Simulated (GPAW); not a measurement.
The system is HoS.

```xyz
2
Lattice="0.0000 2.7305 2.7305 2.7305 0.0000 2.7305 2.7305 2.7305 0.0000" Properties=species:S:1:pos:R:3 pbc="T T T"
Ho    2.7305    2.7305    2.7305
S     0.0000    0.0000    0.0000
```

The cell comes from a database or a generator and needn't be the stable form of this composition.

Base run:

* Program: GPAW 26.7.0
* Functional: PBE
* Potentials or basis: GPAW PAW data sets (gpaw-data 1.2.1)
* Cutoff: 600 eV
* Basis: pw
* k mesh: 6 × 6 × 6
* Occupations: gaussian, width 0.05 eV
* Spin: collinear spin, ferromagnetic start
* Starting moments: [4.0, 0.0] μB
* Fixed moment: 4 μB
* Hubbard terms: Ho f U = 5 eV

Its results: pressure 7.5 GPa.

Problem. The run is repeated on the same cell with these changes: spin from collinear spin, ferromagnetic start to no spin polarisation; fixed moment from 4 μB to none. What comes out?

Solution. Pressure 9.8 GPa.

Caveats: the cutoff is short for stress and forces, so pressures can be off by a GPa or more; one-centre terms of the f shell are cut off; the magnetic or orbital state may not be the lowest (some runs); the total moment is fixed, so each spin has its own Fermi level (some runs); U without spin polarisation on a metal has little footing (some runs).

Time and hardware: of two timed runs behind this (inputs of 2 atoms), the shorter needed 13 s of wall time and the longer 49 s, on one thread of Intel Xeon 6975P-C (Granite Rapids) or Intel Xeon Platinum 8488C (Sapphire Rapids). The hosts were shared, so the times are rough.
